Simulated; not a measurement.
Computed with an electronic-structure code, DFT PBE, scalar-relativistic, plane waves, PAW. All cells share a 420 eV cutoff and Γ-centred k meshes spaced at most about 0.3 Å⁻¹ (about 0.25 or finer for metals, 2π included). No spin polarisation.

Temperature and zero-point effects are left out.

**Question.** Which of these relaxed structures of GaAsSe₃ is the lowest in energy?
A. Space group P4mm (No. 99), tetragonal, a = 5.114 Å, c = 6.319 Å. Around Ga lie 4 Se at 2.57 Å; As has 1 Se at 2.21 Å and 4 Se at 2.77 Å; Se on a site of symmetry 4mm has 1 As at 2.21 Å; Se on a site of symmetry 2mm is surrounded by 2 Ga at 2.57 Å and 2 As at 2.77 Å.
B. Space group Pm-3m (No. 221), cubic, a = 5.106 Å. Ga has 12 Se at 3.61 Å (long against covalent radii, as for large ions); As has 6 Se at 2.55 Å; Se has 2 As at 2.55 Å, 4 Ga at 3.61 Å and 8 Se at 3.61 Å.

**Answer.** A. The other, B, lies 265 meV/atom higher. Forms: A P4mm; B cubic perovskite type, Pm-3m. Counting As or Se atoms around Ga (for each partner element, those within 1.25 times its shortest distance or 1.15 times the sum of covalent radii, where it is the nearest in units of that sum or under 1.3; the shortest distance is added where it exceeds 1.18 times the sum of covalent radii): A has Ga 4; B has Ga 12 from 3.6 Å. Both come from invented guesses. The lowest form computed isn't among them: it has space group P6_3/mmc (No. 194), 24.9 Å³/atom and lies 162 meV/atom below the best shown. Even the lowest of the cells shown lies +0.04 eV/atom against the elements.

No dispersion correction is applied, so the spacing and binding between layers, chains or molecules are poorly described (P4mm), and this can change margins and order among such cells. Cells relaxed within their symmetry can be saddle points. Some types were kept out of the candidates beforehand, so the set may lack a known form.
